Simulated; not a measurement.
What strain does to AlN (honeycomb monolayer)

AlN as a honeycomb monolayer, relaxed with r2SCAN in a PAW code. In-plane lattice: a = 3.104 Å, b = 3.104 Å, γ = 120.0°; thickness between the outer nuclei 0.00 Å. Al is surrounded by 3 N at 1.79 Å; N is surrounded by 3 Al at 1.79 Å.

The axes x, y and z are those of this cell:
```xyz
2
Lattice="3.1042 0.0000 0.0000 -1.5521 2.6883 0.0000 0.0000 0.0000 24.6000" Properties=species:S:1:pos:R:3 pbc="T T F"
Al    0.0000    1.7922    8.2000
N     1.5521    0.8961    8.2000
```
Periodic in the plane only; c spans the vacuum.

Unstrained: The PBE gap is indirect, 2.969 eV (K to Γ), below the direct gap of 3.659 eV at Γ. r2SCAN gives an indirect gap of 3.468 eV, from K to Γ; the least direct gap is 4.164 eV at Γ. With HSE06 the valence top lies at K and the conduction bottom at Γ, 4.078 eV higher; the smallest vertical gap, at Γ, is 4.871 eV. Meshes: PBE 12×12×1, r2SCAN 12×12×1, HSE06 6×6×1. Strains are changes of length per length. After each strain the atoms were relaxed again with r2SCAN within the symmetry that the strain leaves, so tilts or polar shifts that break it weren't tested; points keep the names that they have in the unstrained zone. No spin polarisation. The prototype was imposed, so other structures may be more stable.

Changes of the least gap in eV (an overlap counts as a negative gap):
```
                 strain  area change (%)  space group     PBE  r2SCAN   HSE06  energy rise, r2SCAN (meV/atom)
in-plane biaxial -4.0 %             -7.8            –  +0.283  +0.288  +0.270                           104.8
in-plane biaxial -3.0 %             -5.9            –  +0.222  +0.226  +0.211                            57.4
in-plane biaxial -2.0 %             -4.0            –  +0.155  +0.157  +0.147                            24.9
in-plane biaxial -1.0 %             -2.0            –  +0.081  +0.082  +0.077                             6.1
in-plane biaxial +1.0 %             +2.0            –  -0.088  -0.088  -0.084                             5.5
in-plane biaxial +2.0 %             +4.0            –  -0.183  -0.184  -0.175                            21.7
in-plane biaxial +3.0 %             +6.1            –  -0.285  -0.287  -0.273                            47.8
in-plane biaxial +4.0 %             +8.2            –  -0.395  -0.397  -0.378                            82.8
```

In-plane biaxial -4.0 %. HSE06: the gap goes from 4.078 to 4.348 eV (+0.270 eV). Stress change with r2SCAN, compression positive: xx +11.01, yy +11.01 N/m. For HSE06, dE_g/d ln A = -3.3 eV over this step.

In-plane biaxial -3.0 %. HSE06: the gap goes from 4.078 to 4.289 eV (+0.211 eV). Stress change with r2SCAN, compression positive: xx +7.84, yy +7.84 N/m. For HSE06, dE_g/d ln A = -3.5 eV over this step.

In-plane biaxial -2.0 %. HSE06: the gap goes from 4.078 to 4.225 eV (+0.147 eV). Stress change with r2SCAN, compression positive: xx +4.96, yy +4.96 N/m. For HSE06, dE_g/d ln A = -3.6 eV over this step.

In-plane biaxial -1.0 %. HSE06: the gap goes from 4.078 to 4.155 eV (+0.077 eV). Stress change with r2SCAN, compression positive: xx +2.35, yy +2.35 N/m. For HSE06, dE_g/d ln A = -3.8 eV over this step.

In-plane biaxial +1.0 %. HSE06: the gap goes from 4.078 to 3.994 eV (-0.084 eV). Stress change with r2SCAN, compression positive: xx -2.12, yy -2.12 N/m. For HSE06, dE_g/d ln A = -4.2 eV over this step.

In-plane biaxial +2.0 %. HSE06: the gap goes from 4.078 to 3.903 eV (-0.175 eV). Stress change with r2SCAN, compression positive: xx -4.03, yy -4.03 N/m. For HSE06, dE_g/d ln A = -4.4 eV over this step.

In-plane biaxial +3.0 %. HSE06: the gap goes from 4.078 to 3.805 eV (-0.273 eV). Stress change with r2SCAN, compression positive: xx -5.74, yy -5.74 N/m. For HSE06, dE_g/d ln A = -4.6 eV over this step.

In-plane biaxial +4.0 %. HSE06: the gap goes from 4.078 to 3.700 eV (-0.378 eV). Stress change with r2SCAN, compression positive: xx -7.28, yy -7.28 N/m. For HSE06, dE_g/d ln A = -4.8 eV over this step.

The meshes of the hybrids are coarse, so their gaps aren't converged to the digits shown.

For some runs the program warns that the potential is rough where the density is thin, which bears on empty states near the vacuum.

Wall times with 2 atoms in the input: PBE single point (9 runs), 1.8 to 2.6 s each on 2 threads; r2SCAN single point (9 runs), 4.2 to 5.5 s each on 2 threads; HSE06 single point (9 runs), 12 to 24 s each on one NVIDIA H100 GPU, with 2 threads. They ran on 2 threads of AMD EPYC 7R13 (Zen 3), plus one NVIDIA H100 GPU for 9 of the runs. Each time covers all that its run computed. The hosts were shared, so the times are rough. The program was a development build.
